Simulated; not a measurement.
Stability checks on a candidate for ScCl₃

The cell was found from a structure generator's guess, not taken from experiment.

Level of theory: DFT PBE, scalar-relativistic, plane waves, PAW. Settings of the last relaxation (8-atom cell): 420 eV, 6×6×2 k points, Gaussian smearing of 0.02 eV, no spin polarisation.

```xyz
8
Lattice="4.7216 0.0000 0.0000 -2.3608 4.0890 0.0000 0.0000 0.0000 11.5200" Properties=species:S:1:pos:R:3 pbc="T T T"
Sc    0.0000    2.7260    7.6390
Sc    2.3608    1.3630    3.8809
Cl    2.3608    1.3630    6.6492
Cl    0.0000    0.0000    3.5961
Cl    0.0000    2.7260    9.8947
Cl    0.0000    2.7260    4.8708
Cl    2.3608    1.3630    1.6253
Cl    0.0000    0.0000    7.9239
```

The zero of energy is the elements' standard structures at the same level (Cl₂ as a molecule); no fitted shifts are applied.

Question: These tests were run: energy against the elements; phonons on a 2×2×1 q mesh. What do they show?

Answer:

```csv
test,result
energy against the elements,−1.846 eV/atom
phonons on a 2×2×1 q mesh,imaginary modes down to 84i cm⁻¹
```

It fails one test: phonons on a 2×2×1 q mesh. So it isn't even a local minimum.

No dispersion correction is applied, so the spacing and binding between layers, chains or molecules are poorly described. The run for the phonons used a 6×6×2 k mesh.

Wall-clock times, where recorded: PBE single point (8 atoms), 12 s; PBE cell relaxation (2 runs, 8 atoms), 1.8 to 2.2 min each; PBE phonon run, 19 min. They ran on one thread of Intel Xeon at 2.5 GHz (Skylake/Cascade Lake). This isn't a like-for-like benchmark. The hosts were shared, so the times are rough. The program was a development build.
